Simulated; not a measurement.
## GaS$_{3}$: computed properties

Theory: DFT PBE, scalar-relativistic, plane waves, PAW.

Settings: cutoff 420 eV, Γ-centred mesh 6×6×4 on the computed 8-atom cell, Gaussian smearing of 0.02 eV; no spin polarisation.

The structure is relaxed at this level of theory with its symmetry kept, and needn't be the ground state of this composition.

```cif
data_structure
_symmetry_space_group_name_H-M 'P1'
_symmetry_Int_Tables_number 1
_cell_length_a 5.4262
_cell_length_b 5.4348
_cell_length_c 7.6911
_cell_angle_alpha 101.360
_cell_angle_beta 92.207
_cell_angle_gamma 98.986
_cell_volume 219.08
loop_
_atom_site_label
_atom_site_type_symbol
_atom_site_symmetry_multiplicity
_atom_site_Wyckoff_symbol
_atom_site_fract_x
_atom_site_fract_y
_atom_site_fract_z
_atom_site_occupancy
Ga1 Ga 1 a 0.31288 0.85405 0.93564 1
Ga2 Ga 1 a 0.71162 0.44952 0.94325 1
S1 S 1 a 0.85081 0.54036 0.23335 1
S2 S 1 a 0.30428 0.42686 0.85107 1
S3 S 1 a 0.32036 0.02585 0.22810 1
S4 S 1 a 0.94181 0.93087 0.26170 1
S5 S 1 a 0.90660 0.75608 0.77579 1
S6 S 1 a 0.65164 0.01641 0.77110 1
```

```json
{"Space group": "P1 (No. 1)", "Volume per atom": "27.38 Å³", "Formation energy from the elements' standard states (uncorrected)": "-0.265 eV/atom", "Kohn–Sham band gap": "1.30 eV", "Orbital (Löwdin) character of the top 1 eV of the valence band": "S 3p 93 %", "Orbital (Löwdin) character of the lowest 1 eV of the conduction band": "S 3p 59 %, Ga 4s 14 %, S 3s 11 %, Ga 4p 9 %, unprojected 6 %", "Bader charge by site (e)": "Ga (1 in the cell) 1.16, Ga (1 in the cell) 1.16, S (1 in the cell) -0.34, S (1 in the cell) -0.83, S (1 in the cell) -0.36, S (1 in the cell) 0.00, S (1 in the cell) -0.40, S (1 in the cell) -0.40"}
```

The cell holds layers, chains or molecules and no dispersion correction was added, so their binding is poorly described.

The cell was found from a structure generator's guess, not taken from experiment. Kohn–Sham gaps at this level usually fall short of measured ones. Löwdin shares on free-atom orbitals overweight diffuse shells in the empty bands.

Wall times with 8 atoms in the input, where recorded: PBE single point, 3.8 min; PBE cell relaxation, 8.1 min. They ran on one thread of Intel Xeon 6975P-C (Granite Rapids). Launch command: `dft run input.yaml --threads 1 --pin off --max-ram 2560MiB --backend cpu --events-out ev --progress --plain --runs-dir out`. The times give a sense of scale, and aren't a controlled comparison. The hosts were shared with other jobs. The program was a development build.
